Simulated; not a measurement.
Which arrangement of a defect in diamond is lowest?

Calculated with an electronic-structure code (density functional theory, PAW, plane waves); no spin–orbit coupling unless a column names it. Supercell C62Mg, charge 0, a = 7.108 Å, b = 7.108 Å, c = 7.108 Å, α = 90.00°, β = 90.00°, γ = 90.00°, the single k point (¼, ¼, ¼) without its symmetry partners. All starts hold the same atoms, so total energies compare directly. Each was relaxed with PBEsol in a fixed cell; other functionals are single points on PBEsol atoms.

Starts (places in fractions of the cell):
- start 1: Mg started on a C site and a C vacancy, 6.16 Å apart on the ideal sites at (0.500, 0.500, 0.500; 0.000, 0.000, 0.000)
- start 2: Mg started on a C site and a C vacancy, 2.95 Å apart on the ideal sites at (0.500, 0.500, 0.500; 0.125, 0.625, 0.625)
- start 3: Mg started on a C site and a C vacancy, 1.54 Å apart on the ideal sites at (0.500, 0.500, 0.500; 0.625, 0.625, 0.625)
- start 4: Mg started on a C site and a C vacancy, 2.51 Å apart on the ideal sites at (0.500, 0.500, 0.500; 0.250, 0.250, 0.500)

**Question.** Which start is likely to end lowest, and by about how much?

**Answer.** PBEsol: start 4, by 0.04 eV over the next; r²SCAN: start 3, by 0.06 eV over the next.

```tsv
start	PBEsol energy above the lowest (eV)	r²SCAN energy above the lowest (eV)	moment (μB; PBEsol, r²SCAN)	nearest atoms at the end (Å)
start 1	8.22	7.95	0.0 (absolute 2.8); 2.0 (absolute 5.0)	C 1.84, C 1.84, C 1.85, C 1.85
start 2	7.05	7.27	0 (no spin)	C 1.83, C 1.83, C 1.86, C 1.87
start 3	0.04	0.00	0 (no spin)	C 2.07, C 2.07, C 2.07, C 2.07
start 4	0.00	0.06	0 (no spin)*	C 2.06, C 2.06, C 2.08, C 2.08
```

The functionals disagree on the lowest. By r²SCAN the Boltzmann weight of the second against the lowest is about 0.5 at 1000 K, before site counts and vibrations. In start 4 an atom moved over 1.2 Å, so the end is another structure than the start's name says. Start 2, start 3, start 4 ran without spin and the others with it, so the order mixes two treatments. In start 1 a level is partly filled, and a lower state may exist.

* the shell looks open, and a state of higher spin may be lower.

Nearest atoms count from the first placed atom, else from the first vacant site. Each end is a point of small forces, not tested as a minimum, and a lower structure may exist that no start reached.

Wall times with 63 atoms in the input: r2SCAN single point (4 runs), 11 to 38 s each on 2 to 7 threads, plus one NVIDIA H100 GPU for 3 of the runs; PBEsol relaxation (4 runs), 20 to 54 s each on 2 to 7 threads, plus one NVIDIA H100 GPU for 3 of the runs. They ran on 2 to 7 threads of AMD EPYC 7R13 or Arm Neoverse V2, plus one NVIDIA H100 GPU for 6 of the runs. Launch command of the longest: `dft run in.yaml --threads 2 --pin off --max-ram 30400MiB --runs-dir r --events-out ev --progress --plain --backend cuda --devices 0, --max-vram 18GiB`. This isn't a like-for-like benchmark. The hosts were shared, and the program was a development build.
